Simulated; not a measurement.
Rolling up ZnO: bending stiffness from tube energies

The calculation used DFT PBE, scalar-relativistic, plane waves, PAW.

Cutoff 420 eV, Γ-centred meshes of like density (1×1×14 for the 20-atom cell), Gaussian smearing of 0.05 eV, energies at zero smearing and 0 K, each start's symmetry kept, no spin polarisation.

Tubes are rolled from the relaxed ZnO monolayer (P-6m2, bond 1.89 Å, gap on the mesh 1.66 eV), with Zn inside where it is buckled; atoms and period are relaxed, and energies count from the flat sheet.

The flat sheet has 4.65 Å² an atom. The widest tube, (5,5), ends at a mean diameter of 9.08 Å and 23.3 meV/atom over the sheet.

Problem. Take the bending stiffness from it and predict the energy of (4,0) (diameter 4.44 Å).

Solution. A thin elastic sheet bent to radius ρ stores D/2ρ² per area, so E = 2DS/d² per atom. The widest tube gives D = E d²/2S = 0.0233 × 9.08² / (2 × 4.65) = 0.21 eV. Then
```tsv
tube	d (Å)	2DS/d² (meV/atom)	computed (meV/atom)	gap on mesh (eV)
(5,5)	9.08	23.3	23.3	1.64
(4,0)	4.44	97.3	118.8	1.78
```

The computed energies fall as d^-2.3. With the diameters of the rolled, unrelaxed sheet (9.03, 4.17 Å) the law would give 109.0 meV/atom, so the choice of diameter matters in narrow tubes. The largest miss lies above the law: at such curvature the response needn't stay quadratic (angles close, bonds can rehybridise), and chirality can matter too. The flat sheet's gap on its mesh is 1.66 eV.

Cost: 2 runs of about 10 core-minutes in all, on Intel Xeon 6975P-C (Granite Rapids) (shared hosts).